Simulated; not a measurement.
# Na2MgPb: the cost of one run

Method: DFT PBEsol, scalar-relativistic, plane waves, PAW.

1 further run of the same task is left out (it didn't finish).

## 1. Starting point

The structure is hexagonal, space group P6_3/mmc (No. 194). The conventional cell has a = 5.110 Å, b = 5.110 Å, c = 10.171 Å, α = 90.00°, β = 90.00°, γ = 120.00°. Na (site symmetry 3m) is surrounded by 4 Pb at 3.36 to 3.42 Å and 4 Na at 3.38 to 3.44 Å and 3 Mg at 3.42 Å. Around Mg (site symmetry -6m2) lie 3 Pb at 2.95 Å. Pb (site symmetry -6m2) is surrounded by 3 Mg at 2.95 Å and 8 Na at 3.36 to 3.42 Å.

Coordinates:

```cif
data_structure
_symmetry_space_group_name_H-M 'P 1'
_symmetry_Int_Tables_number 1
_cell_length_a 5.1100
_cell_length_b 5.1100
_cell_length_c 10.1710
_cell_angle_alpha 90.000
_cell_angle_beta 90.000
_cell_angle_gamma 120.000
_cell_volume 230.00
loop_
_atom_site_label
_atom_site_type_symbol
_atom_site_fract_x
_atom_site_fract_y
_atom_site_fract_z
_atom_site_occupancy
Na1 Na 0.33333 0.66667 0.58080 1
Na2 Na 0.66667 0.33333 0.08080 1
Na3 Na 0.33333 0.66667 0.91920 1
Na4 Na 0.66667 0.33333 0.41920 1
Mg1 Mg 0.00000 0.00000 0.25000 1
Mg2 Mg 0.00000 0.00000 0.75000 1
Pb1 Pb 0.33333 0.66667 0.25000 1
Pb2 Pb 0.66667 0.33333 0.75000 1
```

The structure comes from the Crystallography Open Database.

## 2. A distortion that keeps the symmetry

What differs from the listed cell: strain xx, yy, zz, yz, xz, xy = -0.9, -0.9, +2.1, +0.0, +0.0, +0.0 %; atoms moved by 0.06 Å root mean square, at most 0.08 Å.

input.yaml

```yaml
crystal:
  lattice:
    - [5.0639589, 0.0, 0.0]
    - [-2.53197945, 4.3855170511, 0.0]
    - [0.0, 0.0, 10.38448929]
  atoms:
    - { symbol: Na, position: [0.3333333333, 0.6666666667, 0.5724573775] }
    - { symbol: Na, position: [0.6666666667, 0.3333333333, 0.0724573775] }
    - { symbol: Na, position: [0.3333333333, 0.6666666667, 0.9275426225] }
    - { symbol: Na, position: [0.6666666667, 0.3333333333, 0.4275426225] }
    - { symbol: Mg, position: [0.0, 0.0, 0.25] }
    - { symbol: Mg, position: [0.0, 0.0, 0.75] }
    - { symbol: Pb, position: [0.3333333333, 0.6666666667, 0.25] }
    - { symbol: Pb, position: [0.6666666667, 0.3333333333, 0.75] }
basis:
  ecutwfc: 420
kpoints:
  mp_grid: { grid: [12, 12, 4] }
hamiltonian:
  xc: pbesol
scf:
  occupations: { method: gaussian, width: 0.1 }
output:
  forces: true
  stress: true
  eigenvalues: true
  populations: true
```

Launch:

```
> dft run input.yaml --threads 1 --pin off --max-ram 2560MiB --backend cpu --events-out ev --progress --plain --runs-dir out
```

**Question.** How long does this run take on 1 thread of Arm Neoverse V2, shared host, and how much memory does it need?

About 41 s, with a peak of 0.71 GiB.
